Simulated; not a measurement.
## AuCu3-type GdTl3

Method: PBE+U (U_eff = 6 eV on Gd 4f), scalar-relativistic; collinear spin; PAW, 420 eV, Γ-centred 6×6×3 mesh, 0.05 eV Gaussian smearing. The datasets are the program's generated set soft_2.

```xyz
8
Lattice="4.8053 0.0000 0.0000 0.0000 4.8053 0.0000 0.0000 0.0000 9.6105" Properties=species:S:1:pos:R:3 pbc="T T T"
Gd    0.0000    0.0000    0.0000
Tl    0.0000    2.4026    2.4026
Tl    2.4026    2.4026    0.0000
Tl    2.4026    0.0000    2.4026
Gd    0.0000    0.0000    4.8053
Tl    0.0000    2.4026    7.2079
Tl    2.4026    2.4026    4.8053
Tl    2.4026    0.0000    7.2079
```

The compound is reported in the structure type of the start.

Magnetic state: antiferromagnetic, site spin moments Gd 7.22, -7.22 μB.

The cell above was scaled in volume, and shape and atoms were relaxed at each volume within its symmetry. Energies are counted from the cell above.

```csv
V (Å³/atom),ΔE (meV/atom),P (GPa),largest moment (μB)
26.21,13.8,3.1,7.20
26.63,7.1,2.1,7.21
27.18,1.7,1.0,7.22
27.74,0.0,0.0,7.22
28.29,?,?,?
28.85,6.0,-1.7,7.24
29.68,17.3,-2.7,7.25
30.51,33.3,-3.5,7.27
```

Question: Fill in the withheld row.

Answer: ΔE (meV/atom): 1.6, P (GPa): -0.9, largest moment (μB): 7.23.

Question: What do the points give for the equilibrium volume, the bulk modulus and its pressure derivative (third-order Birch–Murnaghan)?

Answer: V0 = 27.74 Å³/atom, B0 = 47 GPa, B0′ = 5.2.

B0·V0 = 46.8 GPa × 27.74 Å³ = 8.10 eV/atom sets the scale: near the minimum ΔE ≈ ½ B0 V0 x², with x = V/V0 − 1, and a pressure of 0.5 GPa squeezes the volume by about 1 %. At the ends of the curve: x = −5.5 % predicts 12.3 meV/atom and the run gives 13.8; x = +10.0 % predicts 40.5 meV/atom and the run gives 33.3. The curve is steeper than the parabola on the compressed side and flatter on the expanded side: the bulk modulus rises with pressure.

These numbers lack spin–orbit coupling. The run wasn't fully tested for a lower electronic state. Site moments are of spin, integrated over atomic spheres. The run is a metal.

Run times: 8 of the runs behind this (inputs of 8 atoms) needed 36 s to 2.9 min of wall time each (median 43 s), on 2 threads of Arm Neoverse V2. Launch command: `dft run input.yaml --threads 2 --pin off --max-ram 2662MiB --backend cpu --events-out ev --progress --plain --runs-dir out`. The hosts were shared with other jobs. The program was a development build.
